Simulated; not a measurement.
## ZnCd₂SeS₂: competing structures

All numbers below come from an electronic-structure code, DFT PBE, scalar-relativistic, plane waves, PAW. Settings: cutoff 420 eV, Γ-centred meshes spaced at most about 0.3 Å⁻¹ (2π included), Gaussian smearing. No spin polarisation.

The zero of energy is the elements' standard structures at the same level; no fitted shifts are applied.

Temperature and zero-point effects are left out. The comparison covers the computed candidates alone. Kohn–Sham gaps at this level usually fall short of measured ones. The reference forms of S and Se are held partly by dispersion forces, which this level lacks.

Invented guesses were relaxed alike, and ends that match in structure were merged. ΔE counts from the first row. Coordination counts S or Se atoms around Cd and Zn (for each partner element, those within 1.25 times its shortest distance or 1.15 times the sum of covalent radii, where it is the nearest in units of that sum or under 1.3).

```csv
#,reached from,type and space group,atoms,Å³/atom,coordination,ΔE (meV/atom),gap on mesh (eV)
1,a cell proposed by chemical analogy,Imm2 (No. 44),6,25.1,"Zn 4, Cd 4",0,1.03
2,a cell proposed by chemical analogy,Cmc2_1 (No. 36),12,25.1,"Zn 4, Cd 4",0,1.11
3,a cell proposed by chemical analogy,I-4m2 (No. 119),6,25.1,"Zn 4, Cd 4",11,0.94
4,a cell proposed by chemical analogy,P3m1 (No. 156),6,25.2,"Zn 4, Cd 4",29,0.66
```

The first two are tied within the noise. The first: Space group Imm2 (No. 44), orthorhombic, a = 4.138 Å, b = 12.359 Å, c = 5.888 Å. Zn has 2 S at 2.36 Å and 2 Se at 2.50 Å; Cd has 3 S at 2.56–2.57 Å and 1 Se at 2.67 Å; around Se lie 2 Zn at 2.50 Å and 2 Cd at 2.67 Å; S has 1 Zn at 2.36 Å and 3 Cd at 2.56–2.57 Å. Its energy over the elements is −0.687 eV/atom. Whether it is stable depends on the other phases of the system, which aren't compared here. An observed structure of this formula, if there is one, may be missing.

```xyz
6
Lattice="-2.0688 6.1795 2.9441 2.0688 -6.1795 2.9441 2.0688 6.1795 -2.9441" Properties=species:S:1:pos:R:3 pbc="T T T"
Zn    0.0000    0.0000    5.7959
Cd    0.0000    4.1004    0.0442
Cd    0.0000    8.2586    0.0442
Se    2.0688    0.0000    1.3100
S     2.0688    4.2105    1.5550
S     0.0000    1.9690    4.4992
```

The second: Space group Cmc2_1 (No. 36), orthorhombic, a = 12.353 Å, b = 7.190 Å, c = 6.779 Å. Around Zn lie 2 S at 2.36 Å and 2 Se at 2.49–2.50 Å; Cd is surrounded by 3 S at 2.57 Å and 1 Se at 2.67 Å; Se is surrounded by 2 Zn at 2.49–2.50 Å and 2 Cd at 2.67 Å; around S lie 1 Zn at 2.36 Å and 3 Cd at 2.57 Å. Counting S or Se atoms around Cd and Zn, the first and the second both have Zn 4, Cd 4. Cells relaxed within their symmetry can be saddle points.
